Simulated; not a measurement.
The calculation used DFT PBE, scalar-relativistic, plane waves, PAW. All cells share a 420 eV cutoff and Γ-centred k meshes spaced at most about 0.3 Å⁻¹ (about 0.25 or finer for metals, 2π included). Collinear spin in cells that started with moments and kept them past the coarse steps, no spin elsewhere.

These are static total energies at zero pressure. All come from trial cells, and lower structures may exist.

Task: These unrelaxed guesses for Te3MoPt are each relaxed within their symmetry. Order them by the energy at which they end, lowest first.
A.

Space group P4mm (No. 99). a = 4.674 Å, b = 4.674 Å, c = 5.924 Å, α = 90.00°, β = 90.00°, γ = 90.00°
| atom | site | symmetry | x | y | z |
| --- | --- | --- | --- | --- | --- |
| Te | 1b | 4mm | 0.5000 | 0.5000 | 0.1201 |
| Te | 2c | 2mm. | 0.0000 | 0.5000 | 0.5209 |
| Mo | 1b | 4mm | 0.5000 | 0.5000 | 0.6800 |
| Pt | 1a | 4mm | 0.0000 | 0.0000 | 0.0000 |

B.

Space group R-3m:H (No. 166). a = 6.436 Å, b = 6.436 Å, c = 12.033 Å, α = 90.00°, β = 90.00°, γ = 120.00°
| atom | site | symmetry | x | y | z |
| --- | --- | --- | --- | --- | --- |
| Te | 9e | .2/m | 0.1667 | 0.3333 | 0.3333 |
| Mo | 3b | -3m | 0.3333 | 0.6667 | 0.1667 |
| Pt | 3a | -3m | 0.0000 | 0.0000 | 0.0000 |

C.

Space group Pm-3m (No. 221). a = 5.685 Å, b = 5.685 Å, c = 5.685 Å, α = 90.00°, β = 90.00°, γ = 90.00°
```
atom  site  symmetry       x       y       z
  Te    3c    4/mm.m  0.0000  0.5000  0.5000
  Mo    1b      m-3m  0.5000  0.5000  0.5000
  Pt    1a      m-3m  0.0000  0.0000  0.0000
```

D.

Space group Pm-3m (No. 221). a = 4.943 Å, b = 4.943 Å, c = 4.943 Å, α = 90.00°, β = 90.00°, γ = 90.00°
```csv
atom,site,symmetry,x,y,z
Te,3c,4/mm.m,0.0000,0.5000,0.5000
Mo,1a,m-3m,0.0000,0.0000,0.0000
Pt,1b,m-3m,0.5000,0.5000,0.5000
```

Result: A (ends in P4mm, 0 meV/atom), B (ends in R-3m, 0.40 eV/atom), C (ends in Pm-3m, antiperovskite type, 0.51 eV/atom), D (ends in Pm-3m, antiperovskite type, 0.58 eV/atom). Even the lowest end lies +0.39 eV/atom against the elements.

No dispersion correction is applied, so the spacing and binding between layers, chains or molecules are poorly described (P4mm), and this can change margins and order among such cells. Spin–orbit coupling, which can matter for Pt and Te, is left out. Another magnetic order may lie lower. Cells relaxed within their symmetry can be saddle points. Some candidate types were left out of the draw beforehand, so a known form may be missing.

Time and hardware: 3 of the runs behind this (PBE cell relaxation; inputs of 5 atoms) took 46 s to 4.8 min of wall time each, on one thread of Intel Xeon Platinum 8223CL (Skylake/Cascade Lake). Launch command: `dft run input.yaml --threads 1 --pin off --max-ram 2560MiB --backend cpu --events-out ev --progress --plain --runs-dir out`. The hosts were shared with other jobs. The program was a development build.
